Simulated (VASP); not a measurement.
Runs of VASP 6.6.1 on RuN. The structure is cubic, space group Fm-3m (No. 225). Conventional cell: a = 4.305 Å, b = 4.305 Å, c = 4.305 Å, α = 90.00°, β = 90.00°, γ = 90.00°. Ru (site symmetry m-3m) is surrounded by 6 N at 2.15 Å. Around N (site symmetry m-3m) lie 6 Ru at 2.15 Å. The cell comes from a database or a generator and needn't be the stable form of this composition.

```tsv
task	cell	gap on the mesh (eV)	pressure (GPa)
electric field gradients	volume scaled by 0.95, PAW files	none	17.6
single point	as given	none	0.1
electric field gradients	volume scaled by 1.05, PAW files	none	-13.1
electric field gradients	volume scaled by 0.975, PAW files	none	(a)
```

Alike in all rows: level PBE; potentials or basis VASP PAW PBE potentials, release 64 (Ru_pv, N); no spin polarisation; k mesh 14 × 14 × 14; cutoff (eV) 520; smearing fermi-dirac 0.08 eV.

Fill in the values left out.

(a) 8.2.

Caveats: so large a pressure means that the cell lies far from this level's equilibrium, or that cutoff or potentials fall short (some runs).

A k mesh can miss the band edges, and the runs leave out spin-orbit coupling on Ru.

A gap of «none» marks a metal or a gap under the smearing width.

Cost: 4 timed runs behind this (inputs of 2 atoms) took 12 to 15 s of wall time each, on one MPI rank of Intel Xeon 6975P-C (Granite Rapids). Among them: PBE single point, 13 s. Launch command: `mpirun -np 1 vasp_std > vasp.out`. The hosts were shared, so the times are rough.
